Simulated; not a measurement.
The calculation used an electronic-structure code, DFT PBE, scalar-relativistic, plane waves, PAW. All cells share a 420 eV cutoff and Γ-centred k meshes spaced at most about 0.3 Å⁻¹ (about 0.25 or finer for metals, 2π included). No spin polarisation.

Temperature and zero-point effects are left out.

Two relaxed structures of Ta2Al5:

A. Space group Cmmm (No. 65), orthorhombic, a = 7.189 Å, b = 11.803 Å, c = 2.860 Å. Ta is surrounded by 10 Al at 2.81–2.89 Å, 2 Ta at 2.86 Å and 2 Ta at 3.71 Å; Al on a site of symmetry m has 5 Al at 2.65–2.86 Å, 4 Ta at 2.81–2.89 Å and 1 Al at 3.26 Å; Al on a site of symmetry mmm is surrounded by 4 Al at 2.65 Å, 2 Al at 2.86 Å and 4 Ta at 2.87 Å.

B. Space group P4/mbm (No. 127), tetragonal, a = 9.342 Å, c = 2.837 Å. Around Ta lie 10 Al at 2.78–2.85 Å and 2 Ta at 2.84 Å; Al on a site of symmetry mmm has 4 Ta at 2.78 Å and 6 Al at 2.78–2.84 Å; Al on a site of symmetry m has 5 Al at 2.78–2.86 Å, 4 Ta at 2.82–2.85 Å and 1 Al at 3.07 Å.

Problem. Which form is favoured at zero pressure, and by what margin per atom?

Solution. B is lower, by 51 meV/atom. A has space group Cmmm (No. 65), 17.3 Å³/atom and no gap on its mesh; B has space group P4/mbm (No. 127), 17.7 Å³/atom and no gap. Counting all near atoms (those within 1.25 times the shortest distance at each site; a plus sign parts nearer from farther groups; a slash parts the counts of unlike sites), A has Ta 12, Al 10/9+1 and B has Ta 12, Al 10. Both come from invented guesses. The lowest form computed isn't among them: it has Ta and Al ordered on fcc sites, space group C2/m (No. 12), 16.3 Å³/atom and lies 29 meV/atom below the best shown.

These runs have no spin–orbit coupling, which can matter for Ta. Cells relaxed within their symmetry can be saddle points. Some types were kept out of the candidates beforehand, so the set may lack a known form.
